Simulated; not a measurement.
TmMg: single run

Run with:

```bash
dft run input.yaml --threads 1 --pin off --max-ram 2560MiB --backend cpu --events-out ev --progress --plain --runs-dir out
```

input.yaml:

```yaml
crystal:
  lattice:
    - [3.611357, -0.021439, 0.010537]
    - [-0.021439, 3.65082, -0.022758]
    - [0.010537, -0.022758, 3.648597]
  atoms:
    - { symbol: Tm, position: [0.464007, 0.507328, 0.553083], spin: 1.3 }
    - { symbol: Mg, position: [0.053041, 0.995968, 0.002169] }
kpoints:
  mp_grid: { grid: [5, 5, 5], shift: [0.5, 0.5, 0.0] }
magnetization:
  spin_polarized: true
scf:
  occupations: { method: cold, width: 0.1 }
  initial_density: { chi_scale: 0.0 }
hamiltonian:
  pseudopotentials: { kind: nc, accuracy: standard }
  xc: pbe
basis:
  ecutwfc: 420
output:
  forces: true
  stress: true
  eigenvalues: true
```

Origin of the cell: a strained cell with displaced atoms, so it need not be a known compound.

Output:

```
Error: no pseudopotential record for Tm at <dir> Nothing was run.
  By this build's list the table `kind: nc`, `accuracy: standard` of `hamiltonian.pseudopotentials` has no Tm in this build's library.
Fix: take Tm from another table that serves this run, or name a record of your own for Tm alone.
  `kind`, and `accuracy` or `source` (`level` with this project's own files alone, `core` of norm-conserving files with no table named), under `hamiltonian.pseudopotentials` apply to every element of the deck. For PBE this build's library has files of Tm, which may not all serve this run, under
    kind: nc       accuracy: lanthanide_3plus (`lanthanide_3plus` for 3+ ions alone)
    kind: paw      source: dft, or accuracy: standard or stringent (the limits of `source: dft`: that key's Limitations)
  To change Tm alone, name a record of the deck's `kind` under `hamiltonian.pseudopotentials.paw`, as `Tm: <path>` (`python -m dft.pseudopotential add <file.upf> <file.paw>` makes one from a UPF file).
  `python` is the interpreter of the environment that holds the engine's wheel, or a checkout's `.venv/bin/python`.
```

The program refused the input.

Caveats: f shells without a U or exact exchange are poorly placed; no spin-orbit coupling, though heavy elements are present; the k mesh is coarse if the cell is a metal.

Cost: the run behind this (2 atoms in its input) lasted 0.02 s of wall time on one thread (processor not recorded). The program was a development build.
